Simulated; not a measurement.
Structure search for Ti2Al3N5

These are results of DFT PBE, scalar-relativistic, plane waves, PAW, not measurements. All cells share a 420 eV cutoff and Γ-centred k meshes spaced at most about 0.3 Å⁻¹ (about 0.25 or finer for metals, 2π included). No spin polarisation.

Formation energies are uncorrected and refer to the elements' standard structures at the same level (N₂ as a molecule).

All energies are static (0 K, no zero-point motion). Only the structures computed here compete, so a lower one can exist.

Invented guesses were relaxed alike, and ends that match in structure were merged. ΔE counts from the first row. Coordination counts N atoms around Al and Ti (those within 1.25 times the shortest such distance or 1.15 times the sum of covalent radii, 1.27 where that leaves under three). The ends were matched against large subsets of the Crystallography Open Database and the Materials Project, so a missing match doesn't prove that a structure is unreported.

```json
{"#": "1", "reached from": "Ti and Al ordered on rock salt sites", "type and space group": "I4/mmm (No. 139)", "atoms": "10", "Å³/atom": "9.0", "coordination": "Ti 6, Al 6", "ΔE (meV/atom)": "0", "gap on mesh (eV)": "0.00", "in databases": "no match"}
{"#": "2", "reached from": "Ti and Al ordered on rock salt sites", "type and space group": "R-3m (No. 166)", "atoms": "10", "Å³/atom": "8.9", "coordination": "Ti 6, Al 6", "ΔE (meV/atom)": "53", "gap on mesh (eV)": "0.00", "in databases": "no match"}
{"#": "3", "reached from": "Ti and Al ordered on rock salt sites", "type and space group": "I4/mmm (No. 139)", "atoms": "10", "Å³/atom": "9.0", "coordination": "Ti 6, Al 6", "ΔE (meV/atom)": "96", "gap on mesh (eV)": "0.00", "in databases": "no match"}
```

The lowest: Space group I4/mmm (No. 139), tetragonal, a = 2.924 Å, c = 20.941 Å. Ti has 6 N at 2.07–2.21 Å, 8 Ti at 2.90–2.92 Å and 4 Al at 3.02 Å; around Al on a site of symmetry 4mm lie 6 N at 2.02–2.07 Å, 8 Al at 2.89–2.92 Å and 4 Ti at 3.02 Å; around Al on a site of symmetry 4/mmm lie 6 N at 2.01–2.07 Å; around N on a site of symmetry 4mm lie 5 Al at 2.01–2.07 Å and 1 Ti at 2.21 Å; N on a site of symmetry 4/mmm has 6 Al at 2.02–2.07 Å; 1 more site not described. Its energy over the elements is −1.36 eV/atom. A negative formation energy is needed for stability but isn't enough: competing phases decide. An observed structure of this formula, if there is one, may be missing.

```
CELL_PARAMETERS angstrom
-1.46197 1.46197 10.47075
1.46197 -1.46197 10.47075
1.46197 1.46197 -10.47075
ATOMIC_POSITIONS crystal
Ti 0.79842 0.79842 0.00000
Ti 0.20158 0.20158 0.00000
Al 0.40365 0.40365 0.00000
Al 0.00000 0.00000 0.00000
Al 0.59635 0.59635 0.00000
N 0.90389 0.90389 0.00000
N 0.50000 0.50000 0.00000
N 0.09611 0.09611 0.00000
N 0.69445 0.69445 0.00000
N 0.30555 0.30555 0.00000
```

The second: Space group R-3m (No. 166), trigonal, a = 2.912 Å, c = 36.512 Å. Around Ti lie 6 N at 2.13–2.14 Å, 6 Ti at 2.91 Å and 6 Al at 2.97–2.98 Å; Al on a site of symmetry 3m is surrounded by 6 N at 2.03–2.05 Å, 9 Al at 2.89–2.91 Å and 3 Ti at 2.97 Å; Al on a site of symmetry -3m has 6 N at 2.03 Å, 6 Al at 2.91 Å and 6 Ti at 2.98 Å; N on a site of symmetry 3m has 3 Al at 2.03 Å and 3 Ti at 2.14 Å; 2 more sites not described. Counting N atoms around Al and Ti, the first and the second both have Ti 6, Al 6. Cells relaxed within their symmetry can be saddle points. Some types were kept out of the candidates beforehand, so the set may lack a known form.
